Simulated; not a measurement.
Method: DFT PBE, scalar-relativistic, plane waves, PAW. Settings: cutoff 420 eV, Γ-centred meshes spaced at most about 0.3 Å⁻¹, and about 0.25 Å⁻¹ or finer for metals (2π included), Gaussian smearing. No spin polarisation in the final relaxations.

All energies are static (0 K, no zero-point motion).

Two forms of ScAl3 were relaxed alike.

A.

```
CELL_PARAMETERS angstrom
5.86782 0.00000 0.00000
-2.93391 5.08168 0.00000
0.00000 0.00000 4.68615
ATOMIC_POSITIONS crystal
Sc 0.66667 0.33333 0.25000
Sc 0.33333 0.66667 0.75000
Al 0.84159 0.15841 0.75000
Al 0.31682 0.15841 0.75000
Al 0.84159 0.68318 0.75000
Al 0.15841 0.84159 0.25000
Al 0.68318 0.84159 0.25000
Al 0.15841 0.31682 0.25000
```

B.

```
CELL_PARAMETERS angstrom
3.04847 0.00000 0.00000
-1.52424 2.64005 0.00000
0.00000 0.00000 9.20745
ATOMIC_POSITIONS crystal
Sc 0.66667 0.33333 0.00000
Al 0.33333 0.66667 0.74011
Al 0.33333 0.66667 0.25989
Al 0.66667 0.33333 0.50000
```

Question: Which would you expect to be lower, and how large is the difference?

Answer: A is lower, by 0.33 eV/atom. A has the Ni3Sn (D0_19) type, space group P6_3/mmc (No. 194), 17.5 Å³/atom and no gap on its mesh; B has Sc and Al ordered on hcp sites, space group P-6m2 (No. 187), 18.5 Å³/atom and no gap. Counting all near atoms (those within 1.25 times the shortest distance at each site), A and B both have Sc 12, Al 12. The denser one is the lower, and pressure would at first widen the difference. Both come from invented guesses. A third cell relaxed alike, in Pm-3m, lies 50 meV/atom below the lower of the two.

Cells relaxed within their symmetry can be saddle points.

Run times: 3 of the runs behind this (PBE cell relaxation; inputs of 4 to 8 atoms) needed 26 to 70 s of wall time each, on one thread of AMD EPYC 7R43 (Zen 3) or Intel Xeon Platinum 8259CL (Skylake/Cascade Lake). Launch command: `dft run input.yaml --threads 1 --pin off --max-ram 2560MiB --backend cpu --events-out ev --progress --plain --runs-dir out`. The hosts were shared with other jobs. The program was a development build.
